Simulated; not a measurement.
What settings do to one calculation: P started on an O site in spinel ZnGa2O4, 14 atoms, charge −1

unnamed code (PAW, plane waves), atoms fixed. The base input:

```yaml
crystal:
  lattice:
    - [0.000000, 4.170008, 4.170008]
    - [4.170008, 0.000000, 4.170008]
    - [4.170008, 4.170008, 0.000000]
  atoms:
    - { symbol: Zn, position: [0.125906, 0.123642, 0.129910] }
    - { symbol: Zn, position: [0.884071, 0.872647, 0.863753] }
    - { symbol: Ga, position: [0.502979, 0.506721, 0.481573] }
    - { symbol: Ga, position: [0.512022, 0.493991, 0.002879] }
    - { symbol: Ga, position: [0.504746, 0.998829, 0.491900] }
    - { symbol: Ga, position: [0.998886, 0.512668, 0.487892] }
    - { symbol: O, position: [0.257877, 0.270616, 0.259645] }
    - { symbol: O, position: [0.255693, 0.720493, 0.273705] }
    - { symbol: O, position: [0.711642, 0.278048, 0.249562] }
    - { symbol: O, position: [0.738964, 0.734124, 0.279780] }
    - { symbol: O, position: [0.729801, 0.748106, 0.744099] }
    - { symbol: O, position: [0.753095, 0.273522, 0.729765] }
    - { symbol: O, position: [0.283358, 0.740834, 0.734510] }
    - { symbol: P, position: [0.253477, 0.277746, 0.703039] }
kpoints:
  mp_grid: { grid: [2, 2, 2], shift: [0.5, 0.5, 0.5] }
hamiltonian:
  xc: pbesol
total_charge: -1
scf:
  occupations: { method: fermi_dirac, width: 0.01 }
output:
  forces: true
  eigenvalues: true
  populations: true
  charged_corrections: { epsilon: 10.4 }
  write_density: true
  write_potential: true
  elf: true
  volumetric_format: npy
```

Command:

```sh
dft run in.yaml --threads 8 --pin off --max-ram 13300MiB --runs-dir r --events-out ev --progress --plain
```

It converged in 12 iterations and 1.9 s of wall time on 8 threads of a Neoverse-V2 processor, on a host shared with other runs; peak host memory 0.55 GiB; largest force component 6.00 eV/Å. The cutoff was the default, 420 eV. The base isn't a converged reference: it has few k points, and its atoms are unrelaxed. Each run below changes the keys shown and caps the iterations.

```csv
run,changed,ending,iterations,free energy less the base (meV per atom),rms change of forces (eV/Å),change of pressure (GPa),"wall time (s, shared host)"
1,"initial_magnetization 2, max_iter 60",converged,17,0.0,0.000,–,4 CPU
2,"xc_grid 3 (2 is the default), max_iter 60",converged,12,0.0,0.000,–,1.5 CPU
3,"mixing beta 0.01, ecutrho_ratio 1, max_iter 60",converged,11,-875.2,0.422,–,1.3 CPU
4,max_iter 100,converged,12,0.0,0.000,–,1.4 CPU
5,"mixing beta 0.4, max_iter 70",converged,11,0.0,0.000,–,1.3 CPU
6,"initial_magnetization 4, accuracy high, width 2.0 eV, max_iter 60",converged,19,-1083.5,0.721,–,5.8 CPU
7,"mixing beta 0.01, ecutwfc 240 eV, max_iter 60",converged,11,1925.0,0.603,–,0.9 CPU
8,"accuracy high, max_iter 90",converged,15,0.0,0.000,–,1.6 CPU
```

Task: Which changes leave the result alone, and which of the same physical model moves the forces most?

Result: The forces move by under 0.002 eV/Å in runs 1, 2, 4, 5, 8. Run 6 (initial_magnetization 4, accuracy high, width 2.0 eV, max_iter 60) moves them most among the runs with the same functional, charge and dispersion term, by 0.721 eV/Å.
